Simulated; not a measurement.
Input and steps of a relaxation of cell and atoms on a WSe2 bilayer, stacking AB' (a PAW code, r2SCAN+rVV10). The starting cell comes from a relaxation with PBE-D3(BJ).

```yaml
crystal:
  lattice:
    - [3.2822952878, 0.0, 0.0]
    - [-1.6411476439, 2.8425511019, 0.0]
    - [0.0, 0.0, 44.8155508752]
  atoms:
    - { symbol: W, position: [0.3333333333, 0.6666666667, 0.2344693848] }
    - { symbol: Se, position: [0.6666666667, 0.3333333333, 0.2720586635] }
    - { symbol: Se, position: [0.6666666667, 0.3333333333, 0.1968615479] }
    - { symbol: W, position: [0.0, 0.0, 0.3903137419] }
    - { symbol: Se, position: [0.6666666667, 0.3333333333, 0.4279215788] }
    - { symbol: Se, position: [0.6666666667, 0.3333333333, 0.3527244632] }
  periodic: [true, true, false]
kpoints:
  mp_grid: { grid: [12, 12, 1] }
hamiltonian:
  xc: r2scan
  dispersion: rvv10
scf:
  occupations: { method: fermi_dirac, width: 0.02 }
relax:
  f_tol: 0.005
  cell: {}
```

The trajectory has 6 recorded frames, each with fractional positions and then forces in eV/Å along x, y and z. The last, and any step after a large change of cell, is solved on a basis re-selected at its cell; pressure is positive in compression.

Step 1: energy 0.0 meV/atom from step 1, largest force component 0.308 eV/Å; a = 3.282 Å, b = 3.282 Å, c = 44.816 Å, α = 90.00°, β = 90.00°, γ = 120.00°
```
W  0.3333 0.6667 0.2345     0.000   0.000  -0.047
Se 0.6667 0.3333 0.2721     0.000   0.000  -0.308
Se 0.6667 0.3333 0.1969     0.000   0.000   0.263
W  0.0000 0.0000 0.3903     0.000   0.000   0.047
Se 0.6667 0.3333 0.4279     0.000   0.000  -0.263
Se 0.6667 0.3333 0.3527     0.000   0.000   0.308
```

Step 2 (rejected): energy +5.4 meV/atom from step 1, largest force component 0.591 eV/Å; a = 3.328 Å, b = 3.328 Å, c = 44.816 Å, α = 90.00°, β = 90.00°, γ = 120.00°
```
W  0.3333 0.6667 0.2315     0.000   0.000   0.017
Se 0.6667 0.3333 0.2678     0.000   0.000   0.591
Se 0.6667 0.3333 0.1953     0.000   0.000  -0.578
W  0.0000 0.0000 0.3933     0.000   0.000  -0.017
Se 0.6667 0.3333 0.4295     0.000   0.000   0.578
Se 0.6667 0.3333 0.3570     0.000   0.000  -0.591
```

**Question.** Estimate where the relaxation ends.

**Answer.**
Step 3: energy -3.3 meV/atom from step 1, largest force component 0.014 eV/Å; a = 3.297 Å, b = 3.297 Å, c = 44.816 Å, α = 90.00°, β = 90.00°, γ = 120.00°
```
W  0.3333 0.6667 0.2328     0.000   0.000  -0.014
Se 0.6667 0.3333 0.2700     0.000   0.000  -0.003
Se 0.6667 0.3333 0.1957     0.000   0.000   0.005
W  0.0000 0.0000 0.3919     0.000   0.000   0.014
Se 0.6667 0.3333 0.4291     0.000   0.000  -0.005
Se 0.6667 0.3333 0.3548     0.000   0.000   0.003
```

Step 4: energy -3.3 meV/atom from step 1, largest force component 0.005 eV/Å; a = 3.298 Å, b = 3.298 Å, c = 44.816 Å, α = 90.00°, β = 90.00°, γ = 120.00°
```
W  0.3333 0.6667 0.2325     0.000   0.000  -0.005
Se 0.6667 0.3333 0.2697     0.000   0.000  -0.003
Se 0.6667 0.3333 0.1953     0.000   0.000   0.005
W  0.0000 0.0000 0.3923     0.000   0.000   0.005
Se 0.6667 0.3333 0.4294     0.000   0.000  -0.005
Se 0.6667 0.3333 0.3551     0.000   0.000   0.003
```

Step 5: energy -3.3 meV/atom from step 1, largest force component 0.001 eV/Å; a = 3.298 Å, b = 3.298 Å, c = 44.816 Å, α = 90.00°, β = 90.00°, γ = 120.00°
```
W  0.3333 0.6667 0.2324     0.000   0.000  -0.001
Se 0.6667 0.3333 0.2696     0.000   0.000  -0.001
Se 0.6667 0.3333 0.1952     0.000   0.000   0.001
W  0.0000 0.0000 0.3924     0.000   0.000   0.001
Se 0.6667 0.3333 0.4295     0.000   0.000  -0.001
Se 0.6667 0.3333 0.3552     0.000   0.000   0.001
```

Step 6: energy -3.4 meV/atom from step 1, largest force component 0.001 eV/Å; a = 3.298 Å, b = 3.298 Å, c = 44.816 Å, α = 90.00°, β = 90.00°, γ = 120.00°
```
W  0.3333 0.6667 0.2324     0.000   0.000  -0.001
Se 0.6667 0.3333 0.2696     0.000   0.000  -0.001
Se 0.6667 0.3333 0.1952     0.000   0.000   0.001
W  0.0000 0.0000 0.3924     0.000   0.000   0.001
Se 0.6667 0.3333 0.4295     0.000   0.000  -0.001
Se 0.6667 0.3333 0.3552     0.000   0.000   0.001
```

The walk took 5 steps and changed the area by +1.0 %. The last SCF, on a fresh basis, lies 3.4 meV an atom below the first. At the end: in-plane lattice: a = 3.298 Å, b = 3.298 Å, γ = 120.0°; thickness between the outer nuclei 10.50 Å. Around W lie 6 Se at 2.53 Å; around Se lie 3 W at 2.53 Å.

Wall time 55 s on 1 × NVIDIA H100 80GB HBM3 with 2 threads of AMD EPYC 7R13 Processor (Zen 3) (shared host), load about 0.8 per core; peak host memory 1.5 GiB.

The structure was generated, not taken from experiment, and needn't be the ground state; spin polarisation is off.
